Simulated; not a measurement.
Two states of SrCoF$_{3}$

```xyz
5
Lattice="3.9972 0.0147 0.0004 0.0147 4.0150 0.0109 0.0004 0.0109 4.0257" Properties=species:S:1:pos:R:3 pbc="T T T"
Sr    3.7244    0.0727    0.0769
F     3.8868    2.3467    2.0846
F     2.0969    0.0891    1.9457
F     1.9257    2.0177    0.0229
Co    1.9577    1.9119    1.9014
```

Method: PBE, with U_eff = 2.68 eV on Co d (all-electron-ortho-atomic projectors); PAW, plane waves to 420 eV, 5×5×5 (shifted by 0.5, 0, 0.5 steps) mesh, fermi-dirac occupations (width 0.016 eV), atoms fixed.

State A: no moments (no spin polarisation). State B: Co5 up (collinear spin).

Q: Compare the two self-consistent states.

A: State B is lower by 359.5 meV an atom at zero smearing.

| state | free energy (meV/atom) | largest moment in a small sphere (μB) | net moment (μB/cell) | gap on mesh (eV) | pressure (GPa) | largest force (eV/Å) |
| --- | --- | --- | --- | --- | --- | --- |
| A | 359.2 | 0.00 | 0.00 | metal | 11.8 | 3.16 |
| B | 0.0 | 1.68 | 2.00 | 0.15 | 14.8 | 3.61 |

Origin: a cell with a point defect, so it need not be a known compound. Caveats: an odd or shifted mesh can miss the band edges, so this level's true gap may be smaller; atoms or cell far from equilibrium; gaps of Fe, Co and Ni magnets come out low on these datasets; the k mesh is coarse if the cell is a metal.

Of two timed runs behind this (inputs of 5 atoms), the shorter took 43 s of wall time and the longer 60 s, on one thread (processor not recorded). The program was a development build.
